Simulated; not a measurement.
The elements of this relaxed trial crystal are hidden behind letters.

```
lattice vectors (Å)
   0.0000    2.5895    2.5895
   2.5895    0.0000    2.5895
   2.5895    2.5895    0.0000
fractional positions
X 0.0000 0.0000 0.0000
Z 0.2500 0.2500 0.2500
Z 0.7500 0.7500 0.7500
```

Level of theory: DFT PBE, scalar-relativistic, plane waves, PAW. Plane waves to 420 eV, a 16×16×16 mesh through Γ for the 3-atom cell and 0.10 eV Gaussian smearing; collinear spin.

```
Space group                                 : Fm-3m (No. 225)
Conventional cell                           : a = 5.179 Å
Volume per atom                             : 11.58 Å³
Density                                     : 4.25 g/cm³
Energy over the elements                    : −2.18 eV/atom
Gap on the 16×16×16 mesh of the 3-atom cell : 0 eV (a metal)
Net moment per atom                         : 1.00 μB
```

Energies are uncorrected and count from the elements' standard states at the same level.

Q: X is a d-block element of period 4 and Z is a p-block element of period 2. Which elements are they?

A: X = V, Z = F, so the formula is VF2, here in the fluorite type. Density times volume gives a mean mass of 4.25 × 11.58/1.6605 = 29.6 u per atom, and this set has 29.6 u. Among the elements that the hints allow, noble gases aside, only these give it. Around V lie 8 F at 2.24 Å; around F lie 4 V at 2.24 Å and 6 F at 2.59 Å.

In such compounds of V a zero gap at this level may well be an artefact, since no Hubbard U is applied. Another magnetic order may lie lower. Symmetry constrained the relaxation, so the result can be a saddle point. Another cell of VF2 relaxed alike, in P-3m1, lies 31 meV/atom lower, so this cell isn't the stable form at this level.

Wall time of the runs with 3 atoms in the input, where recorded: PBE single point, 2 s; PBE cell relaxation (3 runs), 6.4 s to 6.7 min each. They ran on one thread of Arm Neoverse V1. Launch command: `dft run input.yaml --threads 1 --pin off --max-ram 2560MiB --backend cpu --events-out ev --progress --plain --runs-dir out`. This isn't a like-for-like benchmark. The hosts were shared, so the times are rough. The program was a development build.
